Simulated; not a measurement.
**Two states of NbN**

```xyz
4
Lattice="4.5736 2.2868 2.2868 2.2868 4.5736 2.2868 2.2868 2.2868 4.5736" Properties=species:S:1:pos:R:3 pbc="T T T"
Nb    0.0000    0.0000    0.0000
Nb    4.5736    4.5736    4.5736
N     2.2868    2.2868    2.2868
N     6.8603    6.8603    6.8603
```

Level: PBE, with U_eff = 2.93 eV on Nb d (all-electron-ortho-atomic projectors); 420 eV; 6×6×6 Γ-centred mesh; gaussian occupations (width 0.0528 eV); the program, fixed geometry.

State A: Nb1 down, Nb2 up (collinear spin). State B: no moments (no spin polarisation).

**Question.** Compare the two self-consistent states.

**Answer.** State A is lower by 11.4 meV an atom at zero smearing.

| state | free energy (meV/atom) | largest moment in a small sphere (μB) | net moment (μB/cell) | gap on mesh (eV) | pressure (GPa) | largest force (eV/Å) |
| --- | --- | --- | --- | --- | --- | --- |
| A | 0.0 | 0.64 | 0.00 | metal | -17.5 | 0.00 |
| B | 11.3 | 0.00 | 0.00 | metal | -23.1 | 0.00 |

Origin: a known structure type with other elements, at an estimated volume, so it need not be a known compound. Caveats: the k mesh is coarse if the cell is a metal; atoms or cell far from equilibrium.

Of two timed runs behind this (inputs of 4 atoms), the shorter took 24 s of wall time and the longer 97 s, on one thread (processor not recorded). The program was a development build.
